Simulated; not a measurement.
The elements of this relaxed trial crystal are hidden behind letters.

```
lattice vectors (Å)
   5.5741    0.0000    0.0000
   0.0000    5.5741    0.0000
   0.0000    0.0000    5.5318
fractional positions
X 0.0000 0.0000 0.5000
X 0.5000 0.5000 0.5000
X 0.3407 0.8407 0.0000
X 0.1593 0.3407 0.0000
X 0.6593 0.1593 0.0000
X 0.8407 0.6593 0.0000
Z 0.0000 0.5000 0.5000
Z 0.5000 0.0000 0.5000
Q 0.0000 0.0000 0.0000
Q 0.5000 0.5000 0.0000
```

Computed with DFT PBE, scalar-relativistic, plane waves, PAW. Cutoff 420 eV, Γ-centred 6×6×6 mesh (10-atom cell), Gaussian smearing of 0.10 eV, no spin polarisation.

| Quantity | Value |
| --- | --- |
| Space group | P4/mbm (No. 127) |
| Conventional cell | a = 5.574 Å, c = 5.532 Å |
| Volume per atom | 17.19 Å³ |
| Density | 6.39 g/cm³ |
| Energy over the elements | −0.24 eV/atom |
| Gap on the 6×6×6 mesh of the 10-atom cell | 0 eV (a metal) |

Energies are uncorrected and count from the elements' standard states at the same level.

Question: X is a d-block element of period 4, Z is a p-block element of period 5 and Q is a p-block element of period 2. Which elements are they?

Answer: X = Zn, Z = Sn, Q = O, so the formula is Zn3SnO. Density times volume gives a mean mass of 6.39 × 17.19/1.6605 = 66.2 u per atom, and this set has 66.2 u. Zn on a site of symmetry 4/m is surrounded by 2 O at 2.77 Å and 4 Sn at 2.79 Å; around Sn lie 4 Zn at 2.79 Å and 4 Zn at 3.04 Å; O has 4 Zn at 2.10 Å and 2 Zn at 2.77 Å; 1 more site not described. Other sets within the hints have nearly the same mass, so mass alone doesn't settle it; this one was computed.

Symmetry constrained the relaxation, so the result can be a saddle point. Another cell of the same search, in Pm, lies 127 meV/atom lower, so this cell isn't the stable form at this level.

Run times: 3 of the runs behind this (PBE cell relaxation; inputs of 5 to 10 atoms) took 2 to 6.9 min of wall time each, on one thread of Arm Neoverse V2. Launch command: `dft run input.yaml --threads 1 --pin off --max-ram 2560MiB --backend cpu --events-out ev --progress --plain --runs-dir out`. The hosts were shared, and the program was a development build.
